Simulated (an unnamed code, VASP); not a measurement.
# BP: VASP beside the unnamed code, part 2 of 2

Aim: how closely do two programs agree when they are given the same cell, functional and k mesh? The cell is taken from a series of runs on this material, whose earlier steps may have relaxed, scaled, displaced or heated it; both programs get it as it stands.

VASP 6.6.1 and the unnamed code.

So far. Step 2 (unnamed code: single point, HSE06): The run ends at a pressure of -6.87 GPa.

**3. VASP: single point, HSE06**

Level of this step: HSE06; plane waves and PAW (P, B) (VASP).

The same cell, functional, mesh and smearing now go to VASP, with its own data sets.

Lines of VASP's logs that name or quote its potential files are left out.

The run reads the wave functions of an earlier VASP run, which isn't shown here.

Contents of INCAR:

```
SYSTEM = BP
PREC = Accurate
ENCUT = 420
EDIFF = 1E-06
NELM = 100
ISMEAR = -1
SIGMA = 0.02
LREAL = .FALSE.
ALGO = Normal
LHFCALC = .TRUE.
AEXX = 0.25
GGA = PE
HFSCREEN = 0.208
LASPH = .TRUE.
NBANDS = 14
PRECFOCK = Fast
LORBIT = 11
LWAVE = .FALSE.
LCHARG = .FALSE.
KPAR = 8
ISIF = 2
```

Contents of POSCAR:

```
BP
1.0
    3.2919768200      0.0000000000      0.0000000000
    0.0000000000      3.2919768200      0.0000000000
    0.0000000000      0.0000000000      4.4562068481
P B
2 2
Direct
    0.5000000000      0.0000000000      0.7500000000
    0.0000000000      0.5000000000      0.2500000000
    0.0000000000      0.0000000000      0.0000000000
    0.5000000000      0.5000000000      0.5000000000
```

Contents of KPOINTS:

```
Automatic mesh
0
Gamma
6 6 4
0 0 0
```

Potentials, in the order of the species: P and B (PBE family, release 64).

Started as:

```
mpirun -np 8 vasp_std
```

Numbers of over 12 decimals in the logs are rounded to 6 here.

The program printed:

```text
[banner, memory and clock lines left out]
running    8 mpi-ranks, on    1 nodes
 distrk:  each k-point on    1 cores,    8 groups
 distr:  one band on    1 cores,    1 groups

 POSCAR found type information on POSCAR P B
 POSCAR found :  2 types and       4 ions
|                                                                             |
|           W    W    AA    RRRRR   N    N  II  N    N   GGGG   !!!           |
|           W    W   A  A   R    R  NN   N  II  NN   N  G    G  !!!           |
|           W    W  A    A  R    R  N N  N  II  N N  N  G       !!!           |
|           W WW W  AAAAAA  RRRRR   N  N N  II  N  N N  G  GGG   !            |
|           WW  WW  A    A  R   R   N   NN  II  N   NN  G    G                |
|           W    W  A    A  R    R  N    N  II  N    N   GGGG   !!!           |
|                                                                             |
|     For optimal performance we recommend to set                             |
|       NCORE = 2 up to number-of-cores-per-socket                            |
|     NCORE specifies how many cores store one orbital (NPAR=cpu/NCORE).      |
|     This setting can greatly improve the performance of VASP for DFT.       |
|     The default, NCORE=1 might be grossly inefficient on modern             |
|     multi-core architectures or massively parallel machines. Do your        |
|     Unfortunately you need to use the default for GW and RPA                |
|     calculations (for HF NCORE is supported but not extensively tested      |
|     yet).                                                                   |
|                                                                             |

 LDA part: xc-table for (Slater+PW92), standard interpolation
 found WAVECAR, reading the header
 POSCAR, INCAR and KPOINTS ok, starting setup
 FFT: planning ... GRIDC
 FFT: planning ... GRID_SOFT
 FFT: planning ... GRID
 reading WAVECAR
 the WAVECAR file was read successfully
 initial charge from wavefunction
 entering main loop
       N       E                     dE             d eps       ncg     rms          rms(c)
DAV:   1    -0.295671236044E+02   -0.29567E+02   -0.42463E-01   888   0.494E+00    0.217E+00
DAV:   2    -0.295709931663E+02   -0.38696E-02   -0.14314E-02  1050   0.787E-01    0.148E+00
DAV:   3    -0.295702950202E+02    0.69815E-03   -0.41545E-04  1038   0.162E-01    0.855E-01
DAV:   4    -0.295700229794E+02    0.27204E-03   -0.98204E-05  1020   0.788E-02    0.481E-01
DAV:   5    -0.295699290818E+02    0.93898E-04   -0.28021E-05  1020   0.418E-02    0.267E-01
DAV:   6    -0.295698973464E+02    0.31735E-04   -0.95348E-06  1026   0.239E-02    0.147E-01
DAV:   7    -0.295698868811E+02    0.10465E-04   -0.31695E-06   990   0.138E-02    0.814E-02
DAV:   8    -0.295698833526E+02    0.35286E-05   -0.98920E-07   654   0.799E-03    0.455E-02
DAV:   9    -0.295698821608E+02    0.11917E-05   -0.48232E-07   600   0.526E-03    0.243E-02
DAV:  10    -0.295698817941E+02    0.36675E-06   -0.13194E-07   576   0.277E-03
   1 F= -.29569882E+02 E0= -.29569882E+02  d E =-.131350E-11
```

OUTCAR, selected parts (step 3):

```text
ion  position               nearest neighbor table
   1  0.500  0.000  0.750-   3 1.99   4 1.99   4 1.99   3 1.99
   2  0.000  0.500  0.250-   3 1.99   4 1.99   3 1.99   4 1.99
   3  0.000  0.000  0.000-   1 1.99   2 1.99   2 1.99   1 1.99
   4  0.500  0.500  0.500-   1 1.99   2 1.99   1 1.99   2 1.99

  LATTYP: Found a simple tetragonal cell.
 ALAT       =     3.2919768200
 C/A-ratio  =     1.3536568122

 Subroutine GETGRP returns: Found  8 space group operations
 (whereof  8 operations were pure point group operations)

The static configuration has the point symmetry D_2d.

 Found     30 irreducible k-points:

   k-points           NKPTS =     30   k-points in BZ     NKDIM =    144   number of bands    NBANDS=     14

   dimension x,y,z NGX =    24 NGY =   24 NGZ =   30
   dimension x,y,z NGXF=    48 NGYF=   48 NGZF=   60

   ENCUT  =  420.0 eV  30.87 Ry    5.56 a.u.   5.50  5.50  7.45*2*pi/ulx,y,z

   NELECT =      16.0000    total number of electrons

 k-points in reciprocal lattice and weights: Automatic mesh
   0.00000000  0.00000000  0.00000000       0.007
   0.16666667  0.00000000  0.00000000       0.028
   0.33333333  0.00000000  0.00000000       0.028
   0.50000000  0.00000000  0.00000000       0.014
   0.16666667  0.16666667  0.00000000       0.028
   0.33333333  0.16666667  0.00000000       0.056
   0.50000000  0.16666667  0.00000000       0.028
   0.33333333  0.33333333  0.00000000       0.028
   0.50000000  0.33333333  0.00000000       0.028
[...]
0.50000000  0.33333333  0.50000000       0.028
   0.50000000  0.50000000  0.50000000       0.007

  exchange ACFDT corr.  =         0.00000000  see jH, gK, PRB 81, 115126

 average (electrostatic) potential at core
       1 -78.1767       2 -78.1767       3 -22.2788       4 -22.2788

 E-fermi :   7.3587

 k-point     1 :       0.0000    0.0000    0.0000
  band No.  band energies     occupation
    ...
      4       1.9257      2.00000
      5       1.9257      2.00000
      6       6.4846      2.00000
      7       6.4846      2.00000
      8       6.9124      2.00000
      9       8.4208      0.00000
     10       8.6591      0.00000
     11      10.7518      0.00000
     12      11.0051      0.00000
     13      11.0051      0.00000
    ...

 k-point     2 :       0.1667    0.0000    0.0000
  band No.  band energies     occupation
    ...
      4       0.6597      2.00000
      5       2.2175      2.00000
      6       4.7232      2.00000
      7       5.6024      2.00000
      8       6.2472      2.00000
      9       8.8351      0.00000
     10      10.9258      0.00000
     11      11.3596      0.00000
     12      11.5627      0.00000
     13      11.9466      0.00000
    ...

 k-point     3 :       0.3333    0.0000    0.0000
  band No.  band energies     occupation
    ...
      4       0.1109      2.00000
      5       2.0283      2.00000
      6       3.0473      2.00000
      7       3.3270      2.00000
      8       5.4599      2.00000
      9       9.7198      0.00000
     10      11.8952      0.00000
     11      12.4125      0.00000
     12      13.5157      0.00000
     13      15.3638      0.00000
    ...

  Total       -3.3247261     -3.3247261      0.0709192      0.0000000      0.0000000      0.0000000
  in kB     -110.3030631   -110.3030631      2.3528575      0.0000000      0.0000000      0.0000000
  external PRESSURE =     -72.7510896 kB  Pullay stress =       0.0000000 kB

  energy-cutoff  :      420.00
  volume of cell :       48.29
      direct lattice vectors                 reciprocal lattice vectors
     3.291976820  0.000000000  0.000000000     0.303768846  0.000000000  0.000000000
     0.000000000  3.291976820  0.000000000     0.000000000  0.303768846  0.000000000
     0.000000000  0.000000000  4.456206848     0.000000000  0.000000000  0.224406100

 POSITION                                       TOTAL-FORCE (eV/Angst)
 -----------------------------------------------------------------------------------
      1.64599      0.00000      3.34216        -0.000000     -0.000000      0.000000
      0.00000      1.64599      1.11405        -0.000000     -0.000000     -0.000000
      0.00000      0.00000      0.00000        -0.000000     -0.000000     -0.000000
      1.64599      1.64599      2.22810         0.000000      0.000000      0.000000
 -----------------------------------------------------------------------------------
    total drift:                               -0.000009      0.000004     -0.000020

  FREE ENERGIE OF THE ION-ELECTRON SYSTEM (eV)
  ---------------------------------------------------
  free  energy   TOTEN  =       -29.5698817941 eV

  energy  without entropy=      -29.5698817941  energy(sigma->0) =      -29.56988179

 total charge
# of ion       s       p       d       tot
------------------------------------------
    1        0.990   1.569   0.000   2.559
    2        0.990   1.569   0.000   2.559
    3        0.661   1.230   0.000   1.891
    4        0.661   1.230   0.000   1.891
--------------------------------------------------
tot          3.301   5.597   0.000   8.898

[... 3 further parts left out ...]
```

The run ends at a pressure of -7.28 GPa.

**4. Differences**

Known differences besides the potentials themselves: exact exchange at q = 0 is treated differently, which shows on coarse meshes; VASP keeps PBE cores, the unnamed code makes them for the functional; the cutoff is 600 eV in the unnamed code and 420 eV in VASP; VASP takes a coarser grid for exact exchange (PRECFOCK = Fast). Total energies have different zeros and are not compared.

Both answers:

```csv
quantity,unnamed code,VASP,difference
pressure (GPa),-6.87,-7.28,+0.41
gap on the k mesh (eV),1.369,1.363,+0.006
```

A gap on the mesh is an upper bound, since the band edges may lie between its points.

**5. Results**

- difference in gap on the k mesh (single point, HSE06): 0.0058 eV

The difference in gap on the k mesh is 0.0058 eV (single point, HSE06), within the 0.08 eV picked in this series as the mark of a large difference. Such differences can come from data sets, numerical settings and the points named under the comparisons, not from the functional's error against experiment.

[Lines on the potential files, build, host, timing and source positions are cut from VASP's logs without a mark.]

[Logs are printed without paths, hosts, clocks, repeated set-up lines and the standing remarks that a program may print on its own settings, such as how far it seeks lower states.]

[Hosts, paths, dates, database ids (printed as entryN), source tags and the programs' standing remarks are cut or masked in the printed files.]

[VASP runs that did not converge can be left out without a line of their own.]
